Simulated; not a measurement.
A trial structure of VSe2 was built thus: random cell by space group and Wyckoff sites (P-6m2, No. 187). Lengths were set from tabulated atomic sizes, so they are only a guess.

```yaml
crystal:
  lattice:
    - [4.76918, 0.00000, 0.00000]
    - [-2.38459, 4.13023, 0.00000]
    - [0.00000, 0.00000, 7.47551]
  atoms:
    - { symbol: V, position: [0.33333, 0.66667, 0.32115] }
    - { symbol: V, position: [0.33333, 0.66667, 0.67885] }
    - { symbol: Se, position: [0.66667, 0.33333, 0.35406] }
    - { symbol: Se, position: [0.66667, 0.33333, 0.64594] }
    - { symbol: Se, position: [0.00000, 0.00000, 0.50000] }
    - { symbol: Se, position: [0.66667, 0.33333, 0.00000] }
```

Level of theory: DFT PBE, scalar-relativistic, plane waves, PAW. Cutoff 420 eV, Gaussian smearing, Γ-centred meshes. Cell and atoms relax first on a coarse mesh and then on a finer one. In between, the cell is made exact in the group found at 0.06 Å. In metals the finer mesh still leaves noise of several meV/atom or more. The steps can't lower the symmetry of their start. Collinear spin, starting moments V 2.0 (×2) μB.

A guess keeps its type if space group and coordination stay and the shape of the cell changes little (axis ratios within about 15 %, angles within 6°); the volume may change.

Question: Does this structure survive the relaxation?

Answer: It doesn't keep its type. The symmetry stays P-6m2 (No. 187). The volume per atom shrinks by 12.9 %, from 24.5 to 21.4 Å³. The shortest distance goes from 2.18 Å (Se–Se) to 2.52 Å (V–Se). The ratio c/a of the conventional cell changes by a factor of 1.91. Counting neighbours within 15 % of an atom's shortest distance, the start has Se 1/2/12, V 7 and the end Se 2/4/6, V 6. In detail, at the end V has 6 Se at 2.52–2.62 Å and 1 V at 3.07 Å; Se on a site of symmetry 3m has 3 V at 2.52 Å and 1 Se at 2.59 Å; Se on a site of symmetry -6m2 has 6 V at 2.62 Å; 1 more site not described.

```
CELL_PARAMETERS angstrom
3.67273 0.00000 0.00000
-1.83636 3.18067 0.00000
0.00000 0.00000 10.98053
ATOMIC_POSITIONS crystal
V 0.33333 0.66667 0.36042
V 0.33333 0.66667 0.63958
Se 0.66667 0.33333 0.23608
Se 0.66667 0.33333 0.76392
Se 0.00000 0.00000 0.50000
Se 0.66667 0.33333 0.00000
```

The last run used collinear spin, a 12×12×4 mesh (in the run's order of axes) for its 6-atom cell and Gaussian smearing of 0.10 eV. No Hubbard U is applied to the 3d shell of V. Another magnetic order may lie lower. Symmetry constrained the relaxation, so the result can be a saddle point.

In counts of neighbours, a slash parts the counts of unlike sites.

Wall times with 6 atoms in the input, where recorded: PBE single point, 36 s; PBE cell relaxation (2 runs), 3.8 to 10 min each. They ran on one thread of Intel Xeon 6975P-C (Granite Rapids). Launch command: `dft run input.yaml --threads 1 --pin off --max-ram 2560MiB --backend cpu --events-out ev --progress --plain --runs-dir out`. The times give a sense of scale, and aren't a controlled comparison. The hosts were shared, so the times are rough. The program was a development build.
